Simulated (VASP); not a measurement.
# Cr (Pm-3m) in VASP: further runs, part 2 of 2

VASP 6.6.1. Earlier steps stand in the parts before.

### 4 Relaxation of cell and atoms, PBE

This run uses another cell than the first one, of 12.59 Å³/atom, 0.919 times its volume.

INCAR reads:

```
PREC = Accurate ; ENCUT = 600
EDIFF = 1E-6 ; ISMEAR = 0
SIGMA = 0.1 ; LREAL = False
LASPH = True ; NELM = 80
ALGO = Normal ; ISIF = 3
LWAVE = False ; LCHARG = False
GGA = PE ; IBRION = 2
NSW = 90 ; EDIFFG = -0.04
```

KPOINTS reads:

```
Automatic mesh
0
Gamma
  9 9 9
```

POSCAR reads:

```
Cr
1.0
    1.4118444670      0.8151287831      1.8231559012
   -1.4118444670      0.8151287831      1.8231559012
    0.0000000000     -1.6302575661      1.8231559012
Cr
1
Direct
    0.0000000000      0.0000000000      0.0000000000
```

Potentials or basis: VASP PAW PBE potentials, release 64 (Cr_pv).

Started as:

```sh
> cat potpaw_PBE.64/Cr_pv/POTCAR > POTCAR
> mpirun -np 1 vasp_std > vasp.out
```

OUTCAR:

```text
PREC = Accurate
   ENCUT = 600
   EDIFF = 1E-6
   ISMEAR = 0
   LREAL = False
   LASPH = True
   NELM = 80
   ISIF = 3
   GGA = PE
   IBRION = 2
   NSW = 90
   EDIFFG = -0.04

 ion  position               nearest neighbor table
   1  0.000  0.000  0.000-

  LATTYP: Found a trigonal (rhomboedric) cell.
 ALAT       =     2.4457385740
 COS(alpha) =     0.3335253404

  Lattice vectors:

 A1 = (   1.4118444670,   0.8151287831,   1.8231559012)
 A2 = (  -1.4118444670,   0.8151287831,   1.8231559012)
 A3 = (   0.0000000000,  -1.6302575661,   1.8231559012)

Analysis of symmetry for initial positions (statically):
=====================================================================
 Subroutine PRICEL returns:
 Original cell was already a primitive cell.

 Routine SETGRP: Setting up the symmetry group for a
 trigonal (rhombohedral) supercell.

 Subroutine GETGRP returns: Found 12 space group operations
 (whereof 12 operations were pure point group operations)
 out of a pool of 12 trial point group operations.

The static configuration has the point symmetry D_3d.

Analysis of symmetry for dynamics (positions and initial velocities):
=====================================================================
 Subroutine PRICEL returns:
 Original cell was already a primitive cell.

 Routine SETGRP: Setting up the symmetry group for a
 trigonal (rhombohedral) supercell.

 Subroutine GETGRP returns: Found 12 space group operations
 (whereof 12 operations were pure point group operations)
 out of a pool of 12 trial point group operations.

The dynamic configuration has the point symmetry D_3d.

 Subroutine INISYM returns: Found 12 space group operations
 (whereof 12 operations are pure point group operations),
 and found     1 'primitive' translations

----------------------------------------------------------------------------------------

                                     Primitive cell

  volume of cell :      12.5889

  direct lattice vectors                    reciprocal lattice vectors
     1.411844467  0.815128783  1.823155901     0.354146658  0.204466668  0.182833148
    -1.411844467  0.815128783  1.823155901    -0.354146658  0.204466668  0.182833148
     0.000000000 -1.630257566  1.823155901     0.000000000 -0.408933337  0.182833148

  length of vectors
     2.445738574  2.445738574  2.445738574     0.447944678  0.447944678  0.447944678

  position of ions in fractional coordinates (direct lattice)
     0.000000000  0.000000000  0.000000000

  ion indices of the primitive-cell ions
   primitive index   ion index
                 1           1

----------------------------------------------------------------------------------------

 KPOINTS: Automatic mesh

Automatic generation of k-mesh.
 Grid dimensions read from file:
 generate k-points for:    9    9    9

 Generating k-lattice:

  Cartesian coordinates                     Fractional coordinates (reciprocal lattice)
     0.039349629  0.022718519  0.020314794     0.111111111 -0.000000000 -0.000000000
    -0.039349629  0.022718519  0.020314794    -0.000000000  0.111111111 -0.000000000
     0.000000000 -0.045437037  0.020314794     0.000000000  0.000000000  0.111111111

  Length of vectors
     0.049771631  0.049771631  0.049771631

  Shift w.r.t. Gamma in fractional coordinates (k-lattice)
     0.000000000  0.000000000  0.000000000

 Subroutine IBZKPT returns following result:
 ===========================================

 Found     85 irreducible k-points:

 Following reciprocal coordinates:
            Coordinates               Weight
  0.000000  0.000000  0.000000      1.000000
  0.111111  0.000000  0.000000      6.000000
  0.222222 -0.000000  0.000000      6.000000
  0.333333  0.000000  0.000000      6.000000
  0.444444 -0.000000  0.000000      6.000000
  0.111111  0.111111  0.000000      6.000000
[... 16 lines left out ...]
 -0.333333  0.333333  0.000000      6.000000
  0.444444  0.444444  0.000000      6.000000
 [... further k-points ...]
   k-points           NKPTS =     85   k-points in BZ     NKDIM =     85   number of bands    NBANDS=     10
   number of dos      NEDOS =    301   number of ions     NIONS =      1
   total plane-waves  NPLWV =   8000
   dimension x,y,z NGX =    20 NGY =   20 NGZ =   20
   dimension x,y,z NGXF=    40 NGYF=   40 NGZF=   40
   ions per type =               1
   NGX,Y,Z   is equivalent  to a cutoff of  13.59, 13.59, 13.59 a.u.
   NGXF,Y,Z  is equivalent  to a cutoff of  27.19, 27.19, 27.19 a.u.
 SYSTEM =  unknown system
   PREC   = accura    normal or accurate (medium, high low for compatibility)
   ISTART =      0    job   : 0-new  1-cont  2-samecut
   ICHARG =      2    charge: 1-file 2-atom 10-const
   ISPIN  =      1    spin polarized calculation?
   LNONCOLLINEAR =      F non collinear calculations
   LSORBIT =      F    spin-orbit coupling
   LASPH  =      T    aspherical Exc in radial PAW
   ENCUT  =  600.0 eV  44.10 Ry    6.64 a.u.   4.88  4.88  4.88*2*pi/ulx,y,z
   NELM   =     80;   NELMIN=  2; NELMDL= -5     # of ELM steps
   EDIFF  = 0.1E-05   stopping-criterion for ELM
   LREAL  =      F    real-space projection
   EDIFFG = -.4E-01   stopping-criterion for IOM
   NSW    =     90    number of steps for IOM
   IBRION =      2    ionic relax: 0-MD 1-quasi-New 2-CG
   NFREE  =      1    steps in history (QN), initial steepest desc. (CG)
   ISIF   =      3    stress and relaxation
   ISYM   =      2    0-nonsym 1-usesym 2-fastsym
   POTIM  = 0.5000    time-step for ionic-motion
   TEBEG  =    0.0;   TEEND  =   0.0 temperature during run
   PSTRESS=    0.0 pullay stress
   NELECT =      12.0000    total number of electrons
   NUPDOWN=      -1.0000    fix difference up-down
   EMIN   =  10.00;   EMAX   =-10.00  energy-range for DOS
   EFERMI =   0.00;   METHOD = LEGACY
   ISMEAR =     0;   SIGMA  =   0.10  broadening in eV -4-tet -1-fermi 0-gaus
   EFERMI_NEDOS =   21; number of points for ismear=-14 and -15
   IALGO  =     38    algorithm
   IMIX   =      4    mixing-type and parameters
     AMIX     =   0.40;   BMIX     =  1.00
     AMIX_MAG =   1.60;   BMIX_MAG =  1.00
  volume/ion in A,a.u.               =      12.59        84.95
  Fermi-wavevector in a.u.,A,eV,Ry     =   1.611162  3.044655 35.318586  2.595843
  Thomas-Fermi vector in A             =   2.706596
   LORBIT       =      0    0 simple, 1 ext, 2 COOP (PROOUT), +10 PAW based schemes
   GGA     = PE    functional components
   LHFCALC =     F    Hartree Fock is set to
   AEXX    =    0.0000 exact exchange contribution
   IVDW    =     0    specifies the selected vdW correction
   LEPSILON=     F    determine dielectric tensor
   LRPA    =     F    only Hartree local field effects (RPA)
 conjugate gradient relaxation of ions
 non-spin polarized calculation
 Gauss-broadening in eV      SIGMA  =   0.10
  energy-cutoff  :      600.00
  volume of cell :       12.59
 maximum number of plane-waves:       433
   NGX =  9   NGY =  9   NGZ =  9

--------------------------------------- Ionic step        1  -------------------------------------------

 number of electron      11.9999998 magnetization

 Free energy of the ion-electron system (eV)
  ---------------------------------------------------
  ext. energy  EPLUGINS =         0.00000000
  ---------------------------------------------------
  free energy    TOTEN  =        -9.13603297 eV

  energy without entropy =       -9.13260173  energy(sigma->0) =       -9.13431735

 E-fermi :   9.7971     XC(G=0): -13.1330

 val. band max:        9.7765181508   @ k =   0.2222   0.2222   0.0000
 cond. band min:       9.7997218964   @ k =   0.3333   0.2222   0.2222
 fundamental gap:      0.0232037455
 Fermi energy:         9.7970804451

 k-point     1 :       0.0000    0.0000    0.0000
  band No.  band energies     occupation
      1     -32.9247      2.00000
      2     -32.9247      2.00000
      3     -32.7044      2.00000
      4       2.3203      2.00000
      5       8.0251      2.00000
      6       8.0251      2.00000
      7      10.8239      0.00000
      8      11.2095      0.00000
      9      11.2095      0.00000
     10      17.1049      0.00000
[... 401 lines left out ...]
  energy  without entropy=       -9.1664220418  energy(sigma->0) =       -9.16802273

--------------------------------------- Ionic step        4  -------------------------------------------

 number of electron      12.0000003 magnetization

 Free energy of the ion-electron system (eV)
  ---------------------------------------------------
  ext. energy  EPLUGINS =         0.00000000
  ---------------------------------------------------
  free energy    TOTEN  =        -9.17569907 eV

  energy without entropy =       -9.17052337  energy(sigma->0) =       -9.17311122

 E-fermi :  10.5865     XC(G=0): -13.4735

 val. band max:       10.5739567100   @ k =  -0.3333   0.4444   0.3333
 cond. band min:      10.5877306294   @ k =   0.4444   0.4444   0.2222
 fundamental gap:      0.0137739194
 Fermi energy:        10.5865071494

 k-point     1 :       0.0000    0.0000    0.0000
  band No.  band energies     occupation
      1     -32.0910      2.00000
      2     -32.0910      2.00000
      3     -31.8840      2.00000
      4       2.8712      2.00000
      5       8.9268      2.00000
      6       8.9268      2.00000
      7      11.3186      0.00000
      8      11.9547      0.00000
      9      11.9547      0.00000
     10      17.8807      0.00000
[... 327 lines left out ...]
  FREE ENERGIE OF THE ION-ELECTRON SYSTEM (eV)
  ---------------------------------------------------
  free  energy   TOTEN  =        -9.1756990673 eV

  energy  without entropy=       -9.1705233735  energy(sigma->0) =       -9.17311122

 reached required accuracy - stopping structural energy minimisation
```

OSZICAR:

```text
N       E                     dE             d eps       ncg     rms          rms(c)
DAV:   1     0.829335179688E+02    0.82934E+02   -0.81602E+03  1700   0.158E+03
[... 35 lines left out ...]
DAV:   2    -0.918520957943E+01    0.48065E-01   -0.93810E-02  1740   0.407E+00    0.766E-01
DAV:   3    -0.917586041502E+01    0.93492E-02   -0.22139E-02  1764   0.133E+00    0.220E-01
DAV:   4    -0.917572989119E+01    0.13052E-03   -0.85739E-04  1738   0.501E-01    0.129E-01
DAV:   5    -0.917569765098E+01    0.32240E-04   -0.13750E-04  1760   0.215E-01    0.238E-02
DAV:   6    -0.917570017412E+01   -0.25231E-05   -0.94225E-06  1744   0.486E-02    0.513E-03
DAV:   7    -0.917569908956E+01    0.10846E-05   -0.13487E-06  1062   0.196E-02    0.973E-04
DAV:   8    -0.917569906735E+01    0.22216E-07   -0.63085E-08   850   0.335E-03
   4 F= -.91756991E+01 E0= -.91731112E+01  d E =-.607565E-02
```

It took 46 s on 1 thread of AMD EPYC 7R43 (Zen 3), shared host; peak memory 0.1 GiB.

Results:

```yaml
Free_energy: -9.1757 eV
Relaxed_volume: 11.88 Å³/atom
Relaxed_cell: a = 2.426 Å, b = 2.426 Å, c = 2.426 Å, α = 68.37°, β = 68.37°, γ = 68.37°
Space_group_after_relaxing_to_0.05_Å: R-3m (No. 166)
Energy_gained_by_relaxing: 39.7 meV/atom
Ionic_steps: 4
Pressure_after_relaxing: 0.2 GPa
Band_gap_on_the_k_mesh: none (metal or under the smearing width)
```

Step by step:
```tsv
step	energy change (eV)	largest force (eV/Å)	pressure (GPa)	volume (Å³)
1	0.0000	0.0000	-11.25	12.59
2	0.0124	0.0000	20.76	11.04
3	-0.0336	0.0000	1.43	11.84
4	-0.0397	0.0000	0.20	11.88
```

Final structure:
```cif
data_structure
_symmetry_space_group_name_H-M 'P 1'
_symmetry_Int_Tables_number 1
_cell_length_a 2.4259
_cell_length_b 2.4259
_cell_length_c 2.4259
_cell_angle_alpha 68.374
_cell_angle_beta 68.374
_cell_angle_gamma 68.374
_cell_volume 11.88
loop_
_atom_site_label
_atom_site_type_symbol
_atom_site_fract_x
_atom_site_fract_y
_atom_site_fract_z
_atom_site_occupancy
Cr1 Cr 0.00000 0.00000 0.00000 1
```

Caveat: the run has no spin polarisation.

### 5 The runs side by side

```tsv
task	spin	cell	k mesh	cutoff (eV)	gap on the mesh (eV)	pressure (GPa)
single point	collinear, typed start	Pm-3m, 13.7 Å³/atom	8 × 8 × 8	520	none	-9.9
single point	off	R-3m, 11.91 Å³/atom	9 × 9 × 9	520	none	-0.5
relaxation of cell and atoms	off	relaxed	9 × 9 × 9	600	none	0.2
```

Alike in all rows: level PBE; potentials or basis VASP PAW PBE potentials, release 64 (Cr_pv); smearing gaussian 0.1 eV.

Total energies depend on the potentials used, so only differences within one code and one set of settings carry meaning.
